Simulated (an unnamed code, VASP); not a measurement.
**One calculation of Be2H, two programs**

File INCAR:

```
PREC = Accurate
ENCUT = 600
EDIFF = 1E-6
ISMEAR = 0
SIGMA = 0.1
LREAL = False
LASPH = True
NELM = 100
ALGO = Normal
ISIF = 3
LWAVE = False
LCHARG = False
GGA = PE
IBRION = 2
NSW = 90
EDIFFG = -0.04
```

Contents of KPOINTS:

```
Automatic mesh
0
Gamma
  8 8 4
```

Contents of POSCAR:

```
Be2H
1.0
    2.1762740800      0.0000000000      0.0000000000
    0.0000000000      2.1762740800      0.0000000000
    0.0000000000      0.0000000000      4.1579481900
Be H
2 1
Direct
    0.5000000000      0.5000000000      0.2700000100
    0.5000000000      0.5000000000      0.7299999900
    0.0000000000      0.0000000000      0.0000000000
```

Input for the unnamed code:

```yaml
crystal:
  lattice:
    - [2.17627408, 0.0, 0.0]
    - [0.0, 2.17627408, 0.0]
    - [0.0, 0.0, 4.15794819]
  atoms:
    - { symbol: Be, position: [0.5, 0.5, 0.27000001] }
    - { symbol: Be, position: [0.5, 0.5, 0.72999999] }
    - { symbol: H, position: [0.0, 0.0, 0.0] }
basis:
  ecutwfc: 420
kpoints:
  mp_grid: { grid: [8, 8, 4] }
hamiltonian:
  xc: pbe
scf:
  occupations: { method: gaussian, width: 0.1 }
  lower_state_search: "off"
output:
  forces: true
  stress: true
  eigenvalues: true
relax:
  adjacent_minimum: "off"
  f_tol: 0.04
  max_steps: 70
  cell: { stress_tol: 0.4 }
```

Change from the starting cell: species swapped into the FeSi2 type (P4/mmm, No. 123).

Alike in both runs: task relaxation of cell and atoms; functional PBE; k mesh 8 × 8 × 4; occupations gaussian, width 0.1 eV; no spin polarisation.

|  | VASP | unnamed code |
| --- | --- | --- |
| version | VASP 6.6.1 | unnamed code |
| potentials or method | VASP PAW PBE potentials, release 64 (Be, H) | scalar-relativistic, plane waves, PAW |
| plane-wave cutoff (eV) | 600 | 420 |
| valence electrons in the cell | 5 | 5 |

|  | VASP | unnamed code | unnamed code less VASP |
| --- | --- | --- | --- |
| gap on the k mesh at the Fermi level, each at its own relaxed structure (eV) | none | none | - |
| relaxed volume (Å³/atom) | 7.67 | 7.61 | -0.058 |
| relaxed cell length with the largest relative difference (Å) | 2.367 | 2.361 | -0.0060 |
| energy change over the relaxation (meV/atom) | -81 | -81 | -0.1 |

A gap of «none» marks a metal or a gap that the smearing closes.

Caveats: the k mesh is coarse (spacing up to 0.38 Å⁻¹), so the values aren't converged; the volume moved by over 15 % (VASP).

Cost of the runs:

|  | unnamed code | VASP |
| --- | --- | --- |
| wall time | 4.1 s | not given |
| run on | 1 thread | 1 core |
| processor | Arm Neoverse V1 | AMD EPYC 7R43 (Zen 3) |
| launch command | `dft run input.yaml --threads 1 --pin off --max-ram 2048MiB --backend cpu --events-out ev --progress --plain --runs-dir out` | `mpirun -np 1 vasp_std > vasp.out` |

Each run was timed once on a shared host, so it is rough. The unnamed code's time covers its whole relaxation, of 6 steps. The unnamed code was a development build.
